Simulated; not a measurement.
input.yaml

```yaml
crystal:
  lattice:
    - [14.0, 0.0, 0.0]
    - [0.0, 14.4, 0.0]
    - [0.0, 0.0, 14.8]
  atoms:
    - { symbol: Ta, position: [0.5, 0.5, 0.5], spin: 1.0 }
  symmetry: { detect: false, time_reversal: true }
hamiltonian:
  xc: lda
  pseudopotentials:
    kind: paw
    paw:
      Ta: "pseudopotentials/Ta.paw"
basis:
  ecutwfc: 420
  fft_grid_basis: typed
kpoints:
  mp_grid: { grid: [1, 1, 1], shift: [0, 0, 0] }
magnetization:
  spin_polarized: true
scf:
  occupations: { method: fermi_dirac, width: 0.01 }
output:
  write_density: true
  write_potential: true
  elf: true
  volumetric_format: npy
```

Output

```
Warning: the record states the generating functional pbe (its physics header spells it `PBE`), which answers neither for hamiltonian.xc's functional nor for the lda family's — results may be inconsistent (PPs are generated against a specific XC)
Engine: dft, aarch64-unknown-linux-gnu
Pseudopotentials: kind: paw
Pseudopotential: Ta, paw, valence charge 13, recommended cutoff 420 eV (normal) 
Functional definition: SPW92
  exchange = slater_x
  correlation = pw_c
Crystal: 1 atoms, lattice volume = 2983.680 Å³
Basis set: ecut = 420 eV, 58327 PW (Γ)
Bands: 11, of which v1, the nominal top of the filled ones, is band 7 counted from 1 (6 counted from 0)
Symmetry: 1 space group operations
k-points: 1
Non-local potential: Ta, projectors of the file, l = 0: 3, l = 1: 2, l = 2: 2, l = 3: 1
PAW form: soft (Blöchl's): semilocal exchange-correlation on the pseudo side does not see the compensation charge
PAW frozen core: Ta, regenerated for the run's functional, and the local potential with it (the file was generated under x = pbe(κ = 0.804, μ = 0.2195149727645171), c = pbe(β = 0.06672455060314922))
PAW one-centre angular grid: Ta, 590 points (default); XC on 64 Gauss nodes
Initial density: superposition of atomic densities (neutral atoms: chi_scale 0, normalization atom)
Starting moments: Σ|m| = 1 μB on 1 of 1 site
Initial wavefunctions: pseudopotential atomic-orbital guess
Functional: x = slater, c = lda
iter 1 solved again at ethr=2.39e-3 eV; its pass at ethr=3.10e-3 eV (dr2=3.11e-1 eV) is discarded
SCF iter   1: F=—  HF=-9673.172893 eV  |F-HF|=—  |Δ(HF+E_count)|=         —  Δρ=4.82e-3 (↑4.82e-3 ↓4.57e-3)  dr2=8.60e-3  dr2_m=6.02e-1  M=3.000 μB ∫|m|=3.004 μB  β_m=0.30  ethr=2.39e-3  ⟨swp⟩=1.0  Hψ=173  notcnv=0
Mixer restart at iter 1: flushing history
spin=Collinear: Resta preconditioning applied to the charge; magnetization (m = ρ↑ − ρ↓) channel mixes plain (no charge-response kernel on spin).
SCF iter   2: F=—  HF=-9673.051369 eV  |F-HF|=—  |Δ(HF+E_count)|=   1.22e-1  Δρ=3.39e-3 (↑3.39e-3 ↓3.21e-3)  dr2=4.02e-3  dr2_m=2.98e-1  M=3.000 μB ∫|m|=3.004 μB  β_m=0.65  ethr=6.62e-5  ⟨swp⟩=3.0  Hψ=48  notcnv=0
SCF iter   3: F=—  HF=-9673.105516 eV  |F-HF|=—  |Δ(HF+E_count)|=         —  Δρ=5.72e-3 (↑5.72e-3 ↓8.55e-5)  dr2=3.24e-1  dr2_m=2.24e-1  M=3.000 μB ∫|m|=3.012 μB  β_m=1.00  ethr=3.09e-5  ⟨swp⟩=3.5  Hψ=58  notcnv=0  κ⁻¹=1.0e0(r=1)
SCF iter   4: F=—  HF=-9673.030416 eV  |F-HF|=—  |Δ(HF+E_count)|=   7.51e-2  Δρ=1.34e-4 (↑1.34e-4 ↓1.14e-4)  dr2=3.85e-4  dr2_m=2.94e-4  M=3.000 μB ∫|m|=3.014 μB  β_m=0.65  ethr=3.85e-4  ⟨swp⟩=2.5  Hψ=49  notcnv=0
SCF iter   5: F=—  HF=-9673.031015 eV  |F-HF|=—  |Δ(HF+E_count)|=   5.99e-4  Δρ=5.38e-5 (↑5.38e-5 ↓4.28e-5)  dr2=6.01e-5  dr2_m=4.60e-5  M=3.000 μB ∫|m|=3.014 μB  β_m=0.82  ethr=2.96e-6  ⟨swp⟩=2.0  Hψ=35  notcnv=0
SCF iter   6: F=—  HF=-9673.031148 eV  |F-HF|=—  |Δ(HF+E_count)|=   1.34e-4  Δρ=8.97e-6 (↑8.97e-6 ↓5.66e-6)  dr2=3.76e-6  dr2_m=6.93e-7  M=3.000 μB ∫|m|=3.014 μB  β_m=0.72  ethr=4.63e-7  ⟨swp⟩=3.0  Hψ=34  notcnv=0
SCF iter   7: F=—  HF=-9673.031151 eV  |F-HF|=—  |Δ(HF+E_count)|=   2.98e-6  Δρ=9.72e-7 (↑9.72e-7 ↓4.62e-7)  dr2=3.60e-8  dr2_m=7.34e-9  M=3.000 μB ∫|m|=3.014 μB  β_m=0.78  ethr=2.89e-8  ⟨swp⟩=2.5  Hψ=31  notcnv=0
iter 8 did not close the SCF: its close was put off for the exchange–correlation potential of the local minority spin (scf_convergence_deferred on its scf_iter line)
SCF iter   8: F=-9673.031152 eV  HF=-9673.031152 eV  |F-HF|=2.81e-8  |Δ(HF+E_count)|=   2.02e-7  Δρ=3.96e-7 (↑3.96e-7 ↓1.93e-7)  dr2=7.45e-9  dr2_m=1.36e-9  M=3.000 μB ∫|m|=3.014 μB  β_m=0.80  ethr=2.77e-10  ⟨swp⟩=6.5  Hψ=117  notcnv=0
SCF iter   9: F=-9673.031152 eV  HF=-9673.031152 eV  |F-HF|=2.04e-9  |Δ(HF+E_count)|=   2.74e-8  Δρ=3.58e-7 (↑3.58e-7 ↓7.45e-8)  dr2=3.52e-9  dr2_m=9.71e-10  M=3.000 μB ∫|m|=3.014 μB  ethr=5.73e-11  ⟨swp⟩=1.0  Hψ=60  notcnv=0
SCF 1 converged in 9 iterations: F = -9673.031152 eV  dr2 = 3.52e-9
iteration 9: the least curvature of the free energy that was read at this close is 0.001 (0.073 in the run's own bands): near zero (its residual is 0.004), and the free energy falls along no way that was tried (none was if the reading's last walks met no value under 0.05)
WARN: The output density's exchange-correlation potential varies sharply where the density is thin. Do not read a vacuum level from v_tot or v_xc, or from such a field of the output density. On a cell that repeats whose density bears no net charge and no dipole along the vacuum's axis use v_es (v_loc + v_h of the components); under efield.dipole_correction with no amplitude use v_es + v_field, which holds any external_charges[].barrier, or the levels of the report's work_function block, which leave it out; under a non-zero efield.amplitude the vacuum is tilted and has no level; on a cell that repeats and bears such a dipole with no correction it is tilted too, and efield.dipole_correction with no amplitude gives each side of its ramp a level where efield: is served; in a cell that repeats whose density bears a net charge (total_charge, or a fill off its count) it is curved and has none; of a slab under crystal.periodic whose density bears no net charge use v_es, which has a level on each side, short of where the two are joined; of another it falls or rises all the way out and has none; of a slab beside external_charges read slab_vacuum_level instead, which it has where they leave it neutral. The grid or the basis barely resolves most such structure, and the values can differ between equally converged runs; as a rule a tighter scf.convergence.dr2_threshold does not remove it. Where the density itself ripples (under the LDA too) a higher basis.ecutwfc lessens it. The files hold the spikes' plane waves up to the density's cutoff. Files: v_tot_of_output_density and the like, and their columns of v_z.tsv (output.write_potential); v_xc_of_output_density and the like, and their columns of v_comp_z.tsv (output.write_potential_components). Measured: with its Gaussian average of σ = 0.25 Å subtracted twice, the exchange-correlation potential is over 0.1 eV at 126 of the grid points where the equally averaged density (valence and model cores) is under 1e-3 e/Å³, and 0.199 eV at the most among them, at an averaged density of 4.8e-6 e/Å³. The input density's (outcome.potential() and, of a run that writes arrays, v_tot and v_xc) is over 0.1 eV, so measured, at 127 points of its own thin density, 0.199 eV at the most. See output.write_potential in the manual, Limitations
SCF converged after 9 iterations
Magnetization: 3.0000 μB (8.0000 up, 5.0000 down)
Absolute magnetization: 3.0147 μB (∫|ρ↑−ρ↓|, with the PAW one-centre terms)
Spin contamination: 0.0051 ħ² per cell (⟨S²⟩ above its minimum at these occupations)
Per-site moments (μB) at R_I (Å): [(3.000013507214661, 5.775)]
Free energy (F): -9673.031152 eV
Harris-Foulkes:  -9673.031152 eV  (|F-HF|=2.04e-9)
Internal energy: -9673.031140 eV  (E = F + TS)
E sigma→0 (E₀):  -9673.031146 eV
Entropy (-TS):   -0.000012 eV (-0.012 meV/atom)
Fermi energy:    -4.111746 eV
--- Per-component energies (eV) ---
  E_band       = -403.519672
  E_kinetic    = 357.895190
  E_local      = -2439.437375  (includes V_loc(G=0)·N_el)
  E_nonlocal   = 20.966816
  E_hartree    = 982.556246
  E_xc         = -208.491230
  E_vxc        = -193.503587  (∫ρ·V_xc dr)
  E_paw        = -8147.160514  (= ΣΔE_a)
  E_vpaw       = -114.553488  (= ΣTr[D̂ρ^β])
  E_aug_tail   = 0.000144  (compensation charges beyond the density's cutoff)
  E_ewald      = -239.619320
  E_core_change = 0.258903  (= ΣΔE_core)
  E_smearing   = -0.000012  (= −TS)
  E_closure    = -0.000000  (closes the sum)
  Σ components = -9673.031152   (vs F -9673.031152, Δ=0.00e0)
--- Band table (eV) ---
  k-point 0 ↑: bands = ["-73.1932", "-39.7452", "-39.7452", "-39.7452", "-5.8116", "-4.2220", "-4.2220", "-4.2220", "-4.0055", "-4.0055", "-1.4782"]
  k-point 0 ↓: bands = ["-72.2620", "-38.5159", "-38.5158", "-38.5158", "-4.8037", "-2.9435", "-2.9435", "-2.5373", "-2.5372", "-2.5372", "-1.0369"]
```

Launched by

```sh
dft run input.yaml --threads 4 --pin off --max-ram 8192MiB --backend cpu --events-out ev --progress --plain --runs-dir out
```

On 4 threads of Arm Neoverse V1 (shared host) this took about 15 s of wall time and 55 s of CPU time, with 1.4 GiB at the peak.
